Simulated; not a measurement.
Computed with DFT PBE, scalar-relativistic, plane waves, PAW. Settings: cutoff 420 eV, Γ-centred meshes spaced at most about 0.3 Å⁻¹, and about 0.25 Å⁻¹ or finer for metals (2π included), Gaussian smearing. No spin polarisation.

Temperature and zero-point effects are left out.

Compare these two cells of Ge5As, each relaxed at this level.

A.

```
Ge As
1.0
     0.00000    3.92331    3.92331
     3.92331    0.00000    3.92331
     3.92331    3.92331    0.00000
Ge As
5 1
Direct
  0.37492 0.37492 0.87525
  0.87525 0.37492 0.37492
  0.75000 0.75000 0.75000
  0.37492 0.37492 0.37492
  0.37492 0.87525 0.37492
  0.00000 0.00000 0.00000
```

B.

```
Ge As
1.0
     2.70357    1.56091    4.97438
    -2.70357    1.56091    4.97438
     0.00000   -3.12182    4.97438
Ge As
5 1
Direct
  0.33855 0.33855 0.33855
  0.66145 0.66145 0.66145
  0.00000 0.00000 0.50000
  0.50000 0.00000 0.00000
  0.00000 0.50000 0.00000
  0.00000 0.00000 0.00000
```

Problem. Which placement of the atoms is lower in energy, and by how much?

Solution. B is lower, by 46 meV/atom. The two share one framework of sites and differ in which element sits where. A has space group F-43m (No. 216), 20.1 Å³/atom and no gap on its mesh; B has space group R-3m (No. 166), 21.0 Å³/atom and no gap. Counting Ge atoms around As (those within 1.25 times the shortest such distance or 1.15 times the sum of covalent radii; the shortest distance is added where it is long for a bond), A has As 16 from 3.3 Å and B has As 12 from 2.9 Å. The lower one is the more open, so pressure narrows the difference. Even the lower one lies +0.43 eV/atom against the reference forms of the elements (uncorrected), so neither is stable at this level. Both come from invented guesses.

Cells relaxed within their symmetry can be saddle points.
